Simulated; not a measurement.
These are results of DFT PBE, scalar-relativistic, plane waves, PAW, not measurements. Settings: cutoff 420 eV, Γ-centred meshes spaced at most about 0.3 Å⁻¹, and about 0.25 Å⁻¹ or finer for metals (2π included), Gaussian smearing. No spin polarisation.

These are static total energies at zero pressure.

Compare these two cells of Al₅Co₂Ru₃, each relaxed at this level.

A. Space group P4/mmm (No. 123), tetragonal, a = 2.955 Å, c = 14.716 Å. Al on a site of symmetry 4mm has 4 Co at 2.53 Å, 4 Ru at 2.56 Å and 6 Al at 2.83–3.02 Å; around Al on a second site of symmetry 4mm lie 4 Co at 2.52 Å, 4 Ru at 2.57 Å and 6 Al at 2.83–3.01 Å; around Al on a site of symmetry 4/mmm lie 8 Ru at 2.59 Å and 6 Al at 2.95–3.02 Å; Co is surrounded by 8 Al at 2.52–2.53 Å, 2 Ru at 2.91–2.92 Å and 4 Co at 2.95 Å; Ru on a site of symmetry 4/mmm has 8 Al at 2.57 Å, 2 Co at 2.92 Å and 4 Ru at 2.95 Å; 1 more site not described.

B. Space group P4/mmm (No. 123), tetragonal, a = 2.952 Å, c = 14.735 Å. Al on a site of symmetry 4/mmm has 8 Co at 2.50 Å and 6 Al at 2.83–2.95 Å; Al on a site of symmetry 4mm is surrounded by 4 Co at 2.54 Å, 4 Ru at 2.56 Å and 6 Al at 2.83–3.02 Å; Al on a second site of symmetry 4mm has 8 Ru at 2.58–2.59 Å and 6 Al at 2.95–3.04 Å; Co has 8 Al at 2.50–2.54 Å, 1 Co at 2.76 Å, 1 Ru at 2.92 Å and 4 Co at 2.95 Å; Ru on a site of symmetry 4mm has 8 Al at 2.56–2.59 Å, 1 Co at 2.92 Å and 5 Ru at 2.95–3.06 Å; 1 more site not described.

Task: Which is lower in energy, and by how much?

Result: They are level within the accuracy (3 meV/atom apart, with A the lower in these runs). A has space group P4/mmm (No. 123), 12.8 Å³/atom and no gap on its mesh; B has space group P4/mmm (No. 123), 12.8 Å³/atom and no gap. Counting all near atoms (those within 1.25 times the shortest distance at each site; a plus sign parts nearer from farther groups), A has Al 8+6, Co 8+6, Ru 8+6 and B has Al 8+6, Co 14, Ru 8+6. Both come from invented guesses. Shaken at random and relaxed again, B came back. Checks on A: no imaginary mode at Γ (other wave vectors untested). Checks on B: no imaginary mode at Γ (other wave vectors untested).

The k mesh leaves some 4 meV/atom of noise in the energy of each metallic cell.
